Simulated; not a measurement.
**Stability checks on a candidate for MoWSe4**

The cell was found from a structure generator's guess, not taken from experiment.

Theory: DFT PBE, scalar-relativistic, plane waves, PAW. Plane waves to 420 eV, a 12×12×2 mesh through Γ for the 6-atom cell and 0.02 eV Gaussian smearing; no spin polarisation.

```
Mo W Se
1.0
     3.32047    0.00000    0.00000
    -1.66024    2.87561    0.00000
     0.00000    0.00000   15.72153
Mo W Se
1 1 4
Cartesian
  0.0000 0.0000 7.8608
  0.0000 0.0000 0.0000
  0.0000 1.9171 1.6781
  1.6602 0.9585 6.1921
  1.6602 0.9585 9.5294
  0.0000 1.9171 14.0435
```

Formation energies are uncorrected and refer to the elements' standard structures at the same level.

Problem. These tests were run: energy against the elements; phonons on a 3×3×1 q mesh. What do they show?

Solution.

```
                       test                         result
energy against the elements                 −0.622 eV/atom
  phonons on a 3×3×1 q mesh  no imaginary mode on the mesh
```

It fails none of these tests. Whether a mixture of other phases lies lower isn't tested here.

Weakly bound directions are ill-defined at this level, which has no dispersion term. These runs have no spin–orbit coupling, which can matter for W. The reference form of Se is held partly by dispersion forces, which this level lacks. The run for the phonons used a 12×12×2 k mesh.

Wall time of the runs, where recorded: PBE single point (6 atoms), 1.2 s; PBE cell relaxation (6 atoms), 11 s; PBE phonon run, 8.5 min. They ran on 4 threads of Intel Xeon Gold 6455B (Sapphire Rapids). Launch command: `dft run input.yaml --threads 4 --pin off --max-ram 8192MiB --backend cpu --events-out ev --progress --plain --runs-dir out`. Each time covers all that its run computed. The hosts were shared, and the program was a development build.
